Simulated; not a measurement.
AlB3P4, ordered on the zincblende lattice (P-4m2) with 8 atoms a cell, relaxed with r2SCAN. It is tetragonal, P-4m2 (No. 115); a = 3.338 Å, c = 9.801 Å in the conventional setting, 13.65 Å³ an atom. B is surrounded by 4 P at 2.00–2.01 Å; P is surrounded by 4 B at 2.01 Å; B is surrounded by 4 P at 2.01 Å; P is surrounded by 2 B at 2.00 Å and 2 Al at 2.29 Å; Al is surrounded by 4 P at 2.29 Å.

```cif
data_structure
_symmetry_space_group_name_H-M 'P-4m2'
_symmetry_Int_Tables_number 115
_cell_length_a 3.3380
_cell_length_b 3.3380
_cell_length_c 9.8006
_cell_angle_alpha 90.000
_cell_angle_beta 90.000
_cell_angle_gamma 90.000
_cell_volume 109.20
loop_
_atom_site_label
_atom_site_type_symbol
_atom_site_symmetry_multiplicity
_atom_site_Wyckoff_symbol
_atom_site_fract_x
_atom_site_fract_y
_atom_site_fract_z
_atom_site_occupancy
B1 B 2 e 0.00000 0.00000 0.77231 1
P1 P 2 g 0.00000 0.50000 0.88619 1
B2 B 1 b 0.50000 0.50000 0.00000 1
P2 P 2 g 0.00000 0.50000 0.34002 1
Al1 Al 1 c 0.50000 0.50000 0.50000 1
```

3 runs of the program on this cell differ in the functional (and in the settings that go with it). Levels are in eV from each run's valence top; v1 is the last filled band, c1 the first empty one.

Run A, mean stress -0.8 GPa (compression positive):
```
point     v4     v3     v2     v1    c1    c2
    Γ  -2.45  -0.65   0.00   0.00  2.09  2.10
    X  -2.86  -2.42  -2.32  -0.43  3.13  3.81
    M  -4.92  -4.61  -4.61  -4.16  2.09  2.09
    Z  -2.15  -1.77  -0.35  -0.35  2.00  2.14
```

Run B, mean stress 0.0 GPa (compression positive):
```
point     v4     v3     v2     v1    c1    c2
    Γ  -2.37  -0.70   0.00   0.00  0.79  0.85
    X  -2.77  -2.38  -2.28  -0.40  1.87  2.52
    M  -4.75  -4.46  -4.46  -4.00  0.92  0.94
    Z  -2.11  -1.74  -0.35  -0.35  0.71  0.86
```

Run C, mean stress -0.7 GPa (compression positive):
```
point     v4     v3     v2     v1    c1    c2
    Γ  -2.42  -0.67   0.00   0.00  1.37  1.39
    X  -2.84  -2.41  -2.31  -0.42  2.42  3.10
    M  -4.89  -4.58  -4.58  -4.13  1.39  1.39
    Z  -2.13  -1.77  -0.34  -0.34  1.29  1.43
```

Problem. Match the runs to r2SCAN, HSE06, PBE0.

Solution. A is PBE0, B is r2SCAN, C is HSE06. In order of the gap: r2SCAN 0.70, HSE06 1.19, PBE0 1.88 eV. The stress vanishes for r2SCAN, which relaxed the cell.

All values are calculated for a non-magnetic cell, which may be hypothetical.

The program warns that its thresholds are loose for a hybrid's stress.

The meshes of the hybrids are coarse, so their gaps aren't converged to the digits shown.

Wall times with 8 atoms in the input: PBE band structure, 15 s; r2SCAN single point, 20 s; PBE relaxation, 58 s; r2SCAN relaxation, 64 s; PBE0 single point, 2.5 min; HSE06 single point, 3.2 min. They ran on 4 threads of Intel Xeon at 2.5 GHz (Skylake/Cascade Lake). Launch command: `dft run input.yaml --threads 4 --pin off --max-ram 6451MiB --backend cpu --events-out ev --progress --plain --runs-dir out`. This isn't a like-for-like benchmark. The hosts were shared, so the times are rough. The program was a development build.
